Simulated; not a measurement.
# Structure search for Mg3ZrN

Theory: DFT PBE, scalar-relativistic, plane waves, PAW. All cells share a 420 eV cutoff and Γ-centred k meshes spaced at most about 0.3 Å⁻¹ (about 0.25 or finer for metals, 2π included). Spin is collinear in cells that carry moments; the others ran without spin or lost their moments.

Formation energies are uncorrected and refer to the elements' standard structures at the same level (N₂ as a molecule).

These are static total energies at zero pressure. Larger cells and other orderings weren't all tried, so the list isn't exhaustive. Another magnetic order may lie lower.

Invented guesses were relaxed alike, and ends that match in structure, energy and magnetic state were merged. ΔE counts from the first row. Coordination counts Mg or Zr atoms around N (for each partner element, those within 1.25 times its shortest distance or 1.15 times the sum of covalent radii, where it is the nearest in units of that sum or under 1.3; a plus sign parts groups by distance over the sum of covalent radii; the shortest distance is added where it exceeds 1.18 times the sum of covalent radii). The ends were matched against large subsets of the Crystallography Open Database and the Materials Project, so a missing match doesn't prove that a structure is unreported.

```csv
#,reached from,type and space group,atoms,Å³/atom,coordination,ΔE (meV/atom),gap on mesh (eV),moments,in databases
1,a cell proposed by chemical analogy,P4/nmm (No. 129),10,18.5,N 5+1,0,0.00,none,no match
2,a cell proposed by chemical analogy,P4/mmm (No. 123),5,18.1,N 4+2,107,0.00,none,no match
3,a cell proposed by chemical analogy,P3m1 (No. 156),5,18.7,N 3+3,157,0.00,none,no match
4,random cell,P4/mmm (No. 123),5,21.6,N 4,306,0.00,none,no match
5,GaFe3As type (P-6m2),P-6m2 (No. 187),5,18.7,N 3,670,0.00,none,no match
6,PrBRh3 type (Pm-3m),"antiperovskite, Pm-3m (No. 221)",5,17.6,N 6,755,0.00,none,no match
7,random cell,P6mm (No. 183),5,30.7,N 1+1,923,0.00,none,no match
8,random cell,P4/mmm (No. 123),5,21.4,N 2,1369,0.00,none,no match
9,Yb3SnC type (Pm-3m),"antiperovskite, Pm-3m (No. 221)",5,40.2,N 12 from 4.1 Å,2653,0.00,"opposed, unequal moments (Zr +1.4, N -2.6 μB)",no match
```

The lowest: Space group P4/nmm (No. 129), tetragonal, a = 3.235 Å, c = 17.703 Å. Mg on its first site has 1 N at 2.28 Å, 8 Mg at 3.13–3.23 Å and 4 Zr at 3.24 Å; Mg on its second site is surrounded by 12 Mg at 3.17–3.23 Å; around Mg on its third site lie 12 Mg at 3.13–3.23 Å; Zr is surrounded by 5 N at 2.23–2.29 Å, 8 Zr at 3.18–3.23 Å and 4 Mg at 3.24 Å; around N lie 5 Zr at 2.23–2.29 Å and 1 Mg at 2.28 Å. Its energy over the elements is −0.61 eV/atom. It lies below the elements, which doesn't yet make it stable against other compounds or structures. An observed structure of this formula, if there is one, may be missing.

```cif
data_structure
_symmetry_space_group_name_H-M 'P 1'
_symmetry_Int_Tables_number 1
_cell_length_a 3.2347
_cell_length_b 3.2347
_cell_length_c 17.7033
_cell_angle_alpha 90.000
_cell_angle_beta 90.000
_cell_angle_gamma 90.000
_cell_volume 185.23
loop_
_atom_site_label
_atom_site_type_symbol
_atom_site_fract_x
_atom_site_fract_y
_atom_site_fract_z
_atom_site_occupancy
Mg1 Mg 0.50000 0.00000 0.80768 1
Mg2 Mg 0.00000 0.50000 0.19232 1
Mg3 Mg 0.50000 0.00000 0.56268 1
Mg4 Mg 0.00000 0.50000 0.43732 1
Mg5 Mg 0.00000 0.50000 0.68671 1
Mg6 Mg 0.50000 0.00000 0.31329 1
Zr1 Zr 0.00000 0.50000 0.93752 1
Zr2 Zr 0.50000 0.00000 0.06248 1
N1 N 0.50000 0.00000 0.93643 1
N2 N 0.00000 0.50000 0.06357 1
```

The second: Space group P4/mmm (No. 123), tetragonal, a = 3.205 Å, c = 8.797 Å. Mg on a site of symmetry 4mm is surrounded by 1 N at 2.26 Å, 8 Mg at 3.12–3.20 Å and 4 Zr at 3.20 Å; Mg on a site of symmetry 4/mmm is surrounded by 12 Mg at 3.12–3.20 Å; Zr is surrounded by 4 N at 2.27 Å, 8 Mg at 3.20 Å and 4 Zr at 3.20 Å; N has 2 Mg at 2.26 Å and 4 Zr at 2.27 Å. Counting Mg or Zr atoms around N, the first has N 5+1 and the second has N 4+2. Cells relaxed within their symmetry can be saddle points.

Space group P4/mmm (No. 123). a = 3.205 Å, b = 3.205 Å, c = 8.797 Å, α = 90.00°, β = 90.00°, γ = 90.00°
```
atom  site  symmetry       x       y       z
  Mg    2h       4mm  0.5000  0.5000  0.7433
  Mg    1b     4/mmm  0.0000  0.0000  0.5000
  Zr    1a     4/mmm  0.0000  0.0000  0.0000
   N    1c     4/mmm  0.5000  0.5000  0.0000
```

Some types were kept out of the candidates beforehand, so the set may lack a known form.
